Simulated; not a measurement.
## Is this Nb3Ga structure a true minimum?

The cell was found from a structure generator's guess, not taken from experiment.

Computed with DFT PBE, scalar-relativistic, plane waves, PAW. Plane waves to 420 eV, a k mesh through Γ of 8×8×10 on the computed 4-atom cell and Gaussian smearing (0.10 eV); no spin polarisation.

The cell below (4 atoms, space group P4/mmm (No. 123)) is relaxed within its symmetry.

```
Nb Ga
1.0
     4.42286    0.00000    0.00000
     0.00000    4.42286    0.00000
     0.00000    0.00000    3.54454
Nb Ga
3 1
Direct
  0.00000 0.50000 0.50000
  0.50000 0.00000 0.50000
  0.50000 0.50000 0.00000
  0.00000 0.00000 0.00000
```

For the test a repeat of it with 8 atoms (edges 3.54, 4.42, 8.85 Å) was strained at random (σ = 1.5 % a component), the atoms were moved at random (σ = 0.10 Å), and all was relaxed again on a coarse 6×6×4 mesh (in the run’s order of axes) with 0.20 eV smearing, with no symmetry imposed.

Question: What happens?

Answer: It returns, within 1 meV/atom of the unmoved cell on that mesh and with the same symmetry when read at 0.1 Å (Cmmm at 0.01 Å, so small strains and shifts remain). No instability shows in this cell; modes of other wave vectors, which need another repeat, aren't tested.

Wall-clock times, where recorded: PBE single point (8 atoms), 22 s; PBE cell relaxation (2 runs, 4 to 8 atoms), 51 s to 6.3 min each. They ran on one thread of Arm Neoverse V1. Each time covers all that its run computed. The hosts were shared, so the times are rough. The program was a development build.
